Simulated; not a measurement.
**BaIr3 (AuCu3-type structure)**

The computed numbers are results of PBE, scalar-relativistic (no spin polarisation) in a plane-wave PAW code at 420 eV, 8×8×8 k-mesh, Gaussian smearing of 0.05 eV. The datasets are the program's generated set soft_2.

```
CELL_PARAMETERS angstrom
4.22110 0.00000 0.00000
0.00000 4.22110 0.00000
0.00000 0.00000 4.22110
ATOMIC_POSITIONS crystal
Ba 0.00000 0.00000 0.00000
Ir 0.00000 0.50000 0.50000
Ir 0.50000 0.50000 0.00000
Ir 0.50000 0.00000 0.50000
```

The cell came from substitution into a structure type; no database entry of this phase was matched, which doesn't show that none exists.

The geometry was relaxed with PBE and stays fixed; the gap of the first row includes a band path, the others are on their meshes. A negative pressure means that the level wants a smaller cell.

```json
{"level": "PBE", "k-mesh": "8×8×8", "gap (eV)": "metal", "P (GPa)": "0.0", "rough cost (core-min)": "–"}
{"level": "LDA", "k-mesh": "8×8×8", "gap (eV)": "metal", "P (GPa)": "-10.6", "rough cost (core-min)": "0.11"}
{"level": "r²SCAN", "k-mesh": "8×8×8, 500 eV", "gap (eV)": "metal", "P (GPa)": "-1.9", "rough cost (core-min)": "0.3"}
```

(1) What do the gap and the pressure become under PBE with spin–orbit coupling (8×8×8)?

(2) And under PBEsol (8×8×8): gap, pressure?

Answers:

(1) Gap zero (metallic), pressure 0.9 GPa; cost of the order of 60 core-seconds.

(2) Gap zero (metallic), pressure -7.4 GPa; cost of the order of 7 core-seconds.

**Why the levels differ.**

To first order a pressure P at this geometry moves the equilibrium volume by ΔV/V ≈ P/B0, with B0 = 134 GPa from PBE's equation of state: PBE with spin–orbit coupling 0.86/134.2 = +0.6 %, about 18.9 Å³/atom; r²SCAN −1.92/134.2 = −1.4 %, about 18.5 Å³/atom; PBEsol −7.36/134.2 = −5.5 %, about 17.8 Å³/atom; LDA −10.57/134.2 = −7.9 %, about 17.3 Å³/atom (from 18.80). These are estimates, not relaxations, and those over 6 % overshoot where the cell shrinks, since it stiffens.

The pressures rise from LDA over PBEsol to PBE. The gradient terms favour an uneven density and so weaken the binding; PBEsol's are smaller than PBE's, and LDA has none.

Pressures are a third of the stress tensor's trace; costs are rough, on shared cores (Arm Neoverse V1).
